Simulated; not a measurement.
**Lattice vibrations of MgO at Γ**

All numbers below come from DFT HSE06, scalar-relativistic, plane waves, PAW. Cutoff 420 eV, 6×6×6 k-points (Γ-centred), fixed occupations. No spin polarisation. Phonons by linear response, acoustic sum rule imposed.

The cell is fixed (symmetry leaves no force on the atoms) and stands under -0.1 GPa:
```
CELL_PARAMETERS angstrom
0.00000 2.28220 2.28220
2.28220 0.00000 2.28220
2.28220 2.28220 0.00000
ATOMIC_POSITIONS crystal
Mg 0.00000 0.00000 0.00000
O 0.25000 0.25000 0.25000
```

The cell is the ideal cubic zincblende prototype; this isn't the usual structure of the compound.

Task: Give the high-frequency dielectric tensor ε∞.

Result:
```
2.76 0.00 0.00
0.00 2.76 0.00
0.00 0.00 2.76
```

Task: Give the Born effective charges.

Result:
```
       atom Z*xx Z*yy Z*zz mean
Mg (atom 1)   1.84   1.84   1.84   1.84
 O (atom 2)  -1.84  -1.84  -1.84  -1.84
```

Task: How large is the static dielectric tensor with the ions free to move, and what share of it is ionic?

Result:
```
5.6 0.0 0.0
0.0 5.6 0.0
0.0 0.0 5.6
```
The ions give 51 % of its trace.

Cost: 1 run of about 1.4 core-minutes, on Arm Neoverse V2 (shared hosts).